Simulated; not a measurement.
An input (plane waves, PAW) for MoSi2-type YSi2 that has something wrong with it:

```yaml
crystal:
  lattice:
    - [-1.6964299788, 1.6964299788, 4.9779996051]
    - [1.6964299788, -1.6964299788, 4.9779996051]
    - [1.6964299788, 1.6964299788, -4.9779996051]
  atoms:
    - { symbol: "Y", position: [0.0, 0.0, 0.0] }
    - { symbol: Si, position: [0.2962824567, 0.2962824567, 0.0] }
    - { symbol: Si, position: [0.7037175433, 0.7037175433, 0.0] }
basis:
  ecutwfc: 420
  ecutrho_ratio: 4
kpoints:
  mp_grid: { grid: [14, 14, 14] }
hamiltonian:
  xc: pbe
  hubbard: { sites: [{ species: "Y", l: d, u_eff: 20.0 }] }
scf:
  occupations: { method: gaussian, width: 0.05 }
  max_iter: 75
output:
  forces: true
  stress: true
```

Launched as:
```sh
dft run input.yaml --threads 2 --pin off --max-ram 2662MiB --backend cpu --events-out ev --progress --plain --runs-dir out
```

**Question.** What is wrong with it?

**Answer.** An enormous U. Against the sound input: hamiltonian.hubbard: {"sites": [{"species": "Y", "l": "d", "u_eff": 20.0}]} (the cap on iterations is only a precaution).

What the program printed:

```
SCF iter   1: F=—  HF=-5110.891221 eV  |F-HF|=—  |Δ(HF+E_count)|=         —  Δρ=5.08e-2  dr2=5.40e0
SCF iter   2: F=—  HF=-5110.034568 eV  |F-HF|=—  |Δ(HF+E_count)|=   8.57e-1  Δρ=3.54e-2  dr2=2.67e0
SCF iter   3: F=—  HF=-5109.098148 eV  |F-HF|=—  |Δ(HF+E_count)|=   9.36e-1  Δρ=7.22e-3  dr2=3.44e-2
SCF iter   4: F=—  HF=-5109.103350 eV  |F-HF|=—  |Δ(HF+E_count)|=   5.20e-3  Δρ=1.74e-3  dr2=1.94e-3
SCF iter   5: F=—  HF=-5109.103421 eV  |F-HF|=—  |Δ(HF+E_count)|=   7.15e-5  Δρ=3.03e-4  dr2=6.50e-5
SCF iter   6: F=—  HF=-5109.103421 eV  |F-HF|=—  |Δ(HF+E_count)|=   3.49e-7  Δρ=3.85e-5  dr2=1.17e-6
SCF iter   7: F=-5109.103421 eV  HF=-5109.103421 eV  |F-HF|=4.75e-9  |Δ(HF+E_count)|=   3.14e-7  Δρ=8.14e-6  dr2=3.78e-8
```

```
SCF 1 converged in 7 iterations: F = -5109.103421 eV  dr2 = 3.78e-8
SCF converged after 7 iterations
Free energy (F): -5109.103421 eV
E sigma→0 (E₀):  -5109.102574 eV
Entropy (-TS):   -0.001694 eV (-0.565 meV/atom)
Fermi energy:    13.233766 eV
--- Forces (eV/Å), atoms counted from 1 ---
  atom   1  Y      0.00000000     0.00000000     0.00000000
  atom   2  Si     0.00000000     0.00000000    -0.79759073
  atom   3  Si     0.00000000     0.00000000     0.79759073
--- Stress (GPa, compression-positive) ---
       35.854340       0.000000       0.000000
        0.000000      35.854340       0.000000
        0.000000       0.000000      43.272570
  P = ⅓ Tr σ = 38.3271 GPa (383.271 kbar)
```

The run converged all the same; its pressure of 38 GPa shows the fault against the sound run's. Run time: 7.1 s on 2 threads of Arm Neoverse V2 (shared host), peak memory 0.59 GiB. The run before the change (PBE, 420 eV, 14×14×14 mesh) gave:

| run | P (GPa) | gap on the mesh (eV) | cell moment (μB) | largest force component (eV/Å) |
| --- | --- | --- | --- | --- |
| sound | 0.0 | metal | – | 0.001 |
| spoiled | 38.3 | metal | – | 0.798 |

The start was a prototype's sites filled with these elements. The Crystallography Open Database lists the compound in space group P6/mmm, so this is a trial structure.

Of that run: The cell is a metal with an odd number of electrons, and spin polarisation wasn't tried.
